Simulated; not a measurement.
**Calculated Sn-119 Mössbauer parameters for Rb2Si3SnO9**

Cell: a measured structure from the Crystallography Open Database (COD), ions relaxed with PBE at fixed cell.

```cif
data_Rb2Si3SnO9
_symmetry_space_group_name_H-M 'P6_3/m'
_symmetry_Int_Tables_number 176
_cell_length_a 6.9430
_cell_length_b 6.9430
_cell_length_c 10.0400
_cell_angle_alpha 90.000
_cell_angle_beta 90.000
_cell_angle_gamma 120.000
loop_
_atom_site_label
_atom_site_type_symbol
_atom_site_symmetry_multiplicity
_atom_site_Wyckoff_symbol
_atom_site_fract_x
_atom_site_fract_y
_atom_site_fract_z
Rb Rb 4 f 0.3333 0.6667 0.0579
Si Si 6 h 0.3828 0.2519 0.2500
Sn Sn 2 b 0.0000 0.0000 0.0000
O13 O 6 h 0.4882 0.0848 0.2500
O19 O 12 i 0.2551 0.2337 0.1131
```

One atom of each set is listed.

Level of theory: DFT, r2SCAN, plane waves and PAW, scalar-relativistic, 500 eV cutoff, Γ-centred 4×4×3 k-points, Fermi–Dirac smearing 0.02 eV.

Isomer shifts (against SnO₂) follow from the electron density at the nucleus, δ = α(ρ − ρ₀), with α = 0.093 mm s⁻¹ a₀³ and ρ₀ = 183072.84 a₀⁻³ from a line fitted to 8 measured compounds at this level of theory (rms miss 0.14 mm/s). ΔE_Q = ½eQV_zz(1 + η²/3)^½ with Q = -0.132 b for the 23.9 keV state.

Question: Where do the absorption lines lie?

Answer: Sn (2 atoms a cell): δ = -0.27, |ΔE_Q| = 0.11 mm/s, a doublet too narrow to resolve, seen as one line at -0.27 mm/s.

The largest force is 0.4 eV/Å, so the atoms aren't at the calculated equilibrium and relaxing them would move these values. Without spin–orbit coupling (the program notes it for Sn) the gradients can shift by some per cent, and by up to a factor of two, as the program warns. With these PAW files V_zz is typically within 2 to 3 % of all-electron values, but misses above 10 % occur on Sn.

Hardware: 1 thread of Arm Neoverse V2 (aarch64; 8 cores open to the job, memory cap 3.0 GiB, no GPU), a shared host with a load of 0.3 a core. Wall time 75 s, CPU time 75 s, peak memory 1.8 GiB.
